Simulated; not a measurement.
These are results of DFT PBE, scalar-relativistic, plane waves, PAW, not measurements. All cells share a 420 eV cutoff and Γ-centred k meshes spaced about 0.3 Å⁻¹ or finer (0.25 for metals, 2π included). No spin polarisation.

All energies are static (0 K, no zero-point motion).

Two forms of Zr2F were relaxed alike.

1.

```yaml
crystal:
  lattice:
    - [-2.46783, 2.46783, 4.23841]
    - [2.46783, -2.46783, 4.23841]
    - [2.46783, 2.46783, -4.23841]
  atoms:
    - { symbol: Zr, position: [0.71659, 0.71659, 0.00000] }
    - { symbol: Zr, position: [0.03342, 0.53341, 0.50000] }
    - { symbol: Zr, position: [0.28341, 0.28341, 0.00000] }
    - { symbol: Zr, position: [0.46659, 0.96659, 0.50000] }
    - { symbol: F, position: [0.00000, 0.00000, 0.00000] }
    - { symbol: F, position: [0.75000, 0.25000, 0.50000] }
```

2.

```yaml
crystal:
  lattice:
    - [1.61136, 0.93032, 5.87418]
    - [-1.61136, 0.93032, 5.87418]
    - [0.00000, -1.86064, 5.87418]
  atoms:
    - { symbol: Zr, position: [0.23630, 0.23630, 0.23630] }
    - { symbol: Zr, position: [0.76370, 0.76370, 0.76370] }
    - { symbol: F, position: [0.00000, 0.00000, 0.00000] }
```

**Question.** Which is lower in energy, and by how much?

**Answer.** Cell 2 is lower, by 7 meV/atom. Cell 1 has space group I4_1/amd (No. 141), 17.2 Å³/atom and no gap on its mesh; cell 2 has the anti-cadmium chloride type, space group R-3m (No. 166), 17.6 Å³/atom and no gap. In cell 1, Zr has 3 F at 2.40–2.48 Å, 2 Zr at 2.92 Å, 4 Zr at 3.25 Å and 7 Zr at 3.54–3.67 Å; F is surrounded by 6 Zr at 2.40–2.48 Å. In cell 2, around Zr lie 3 F at 2.53 Å and 9 Zr at 3.08–3.22 Å; around F lie 6 Zr at 2.53 Å. Both come from trial cells of a structure search, whose lowest cell (I4/mmm, 21.6 Å³/atom) lies 151 meV/atom below the lower of the two.

For metals, differences of a few meV/atom aren't resolved. In R-3m an odd number of electrons in the primitive cell allows no gap without spin; a larger cell or a magnetic state could open one. Trial moments fell under 0.15 μB along the way in I4_1/amd and R-3m; another start might hold them. Cells relaxed within their symmetry can be saddle points. Some structure types and database cells were kept out of the candidates from the start, so a known form may be missing.

Wall time of the runs with 3 to 6 atoms in the input, where recorded: PBE single point (2 runs), 21 to 64 s each; PBE cell relaxation (3 runs), 2.7 to 8 min each. They ran on one thread of Intel Xeon at 2.5 GHz (Skylake/Cascade Lake). Launch command: `dft run input.yaml --threads 1 --pin off --max-ram 2560MiB --backend cpu --events-out ev --progress --plain --runs-dir out`. The times give a sense of scale, and aren't a controlled comparison. The hosts were shared with other jobs. The program was a development build.
